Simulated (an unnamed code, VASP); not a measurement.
## InSe: VASP beside the unnamed code

```
Se In
1.0
     3.87741    0.00000    0.00000
    -1.93870    3.35794    0.00000
     0.00000    0.00000   28.76000
Se In
2 2
Direct
  0.66667 0.33333 0.26726
  0.66667 0.33333 0.45580
  0.33333 0.66667 0.31388
  0.33333 0.66667 0.40939
```

Alike in both runs: task single point; functional PBEsol; dispersion D3(BJ); k mesh 12 × 12 × 1; occupations gaussian, width 0.04 eV; no spin polarisation.

|  | VASP | unnamed code |
| --- | --- | --- |
| version | VASP 6.6.1 | unnamed code |
| potentials or method | VASP PAW PBE potentials, release 64 (Se, In_d) | scalar-relativistic, plane waves, PAW |
| plane-wave cutoff (eV) | 520 | 420 |
| valence electrons in the cell | 38 | 58 |

```csv
,VASP,unnamed code,unnamed code less VASP
gap on the k mesh at the Fermi level (eV),2.11,2.11,+0.004
least direct gap on the mesh (eV),2.11,2.11,+0.004
rms of the force components (eV/Å),0.028,0.019,-0.0091
```

With one functional, cell and mesh, what is left measures potentials, basis and numerics. The two sets of potentials don't hold the same shells in valence. The unnamed code warned: «pseudo_functional_mismatch».

Caveats: the PAW data sets were made with another functional, which shifts forces and pressure a little (VASP); spin-orbit coupling is left out, which moves the levels of the heavy elements.

Time and hardware:

- unnamed code: 15 s of wall time on 2 threads of an Intel Xeon Platinum 8259CL (Skylake/Cascade Lake), started by `dft run input.yaml --threads 2 --pin off --max-ram 5120MiB --backend cpu --events-out ev --progress --plain --runs-dir out`.

Each run was timed once on a shared host, so it is rough. A run may also have computed things that aren't shown. The unnamed code was a development build.
